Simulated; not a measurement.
Al4Sb3P, ordered on the zincblende lattice (P-4m2) with 8 atoms a cell, relaxed with r2SCAN. Space group P-4m2 (No. 115), tetragonal; a = 4.244 Å, c = 11.982 Å in the conventional setting, 26.98 Å³ an atom. Around P lie 4 Al at 2.46 Å; around Al lie 2 P at 2.46 Å and 2 Sb at 2.64 Å; around Sb lie 4 Al at 2.64 Å; around Al lie 4 Sb at 2.64–2.65 Å; around Sb lie 4 Al at 2.65 Å.

```
P Al Sb
1.0
     4.24449    0.00000    0.00000
     0.00000    4.24449    0.00000
     0.00000    0.00000   11.98223
P Al Sb
1 4 3
Cartesian
  0.0000 0.0000 0.0000
  0.0000 2.1222 10.7291
  2.1222 0.0000 7.5747
  0.0000 2.1222 4.4076
  2.1222 0.0000 1.2531
  2.1222 2.1222 9.1520
  0.0000 0.0000 5.9911
  2.1222 2.1222 2.8302
```

The questions ask for values computed with a PAW code on this geometry. The calculation is non-magnetic, and the structure need not be a phase that has been made.

Given (6×6×2 mesh): With r2SCAN the gap is 1.15 eV and direct, at Γ.

Problem. How does the gap change from r2SCAN to PBE+SOC (6×6×2)?

Solution. With PBE+SOC the gap is 0.64 eV and direct, at Γ. Spin-orbit coupling itself accounts for -0.19 eV. The gap differs by -0.51 eV from r2SCAN's.

Problem. How does the gap change from r2SCAN to HSE06 (4×4×2)?

Solution. With HSE06 the gap is 1.43 eV and direct, at Γ. The gap differs by +0.28 eV from r2SCAN's.

Problem. Estimate the gap with PBE0 on 4×4×2.

Solution. The PBE0 gap is direct at Γ: 2.08 eV. The gap differs by +0.93 eV from r2SCAN's.

Problem. Roughly how does the cost of the HSE06 run (4×4×2) compare with r2SCAN's (6×6×2)?

Solution. About 10 times as much (5 core-minutes against 30 core-seconds, on 4 threads of Arm Neoverse V2, on a shared host).

Only the levels marked +SOC include spin-orbit coupling.

The meshes of the hybrids are coarse, so their gaps aren't converged to the digits shown.
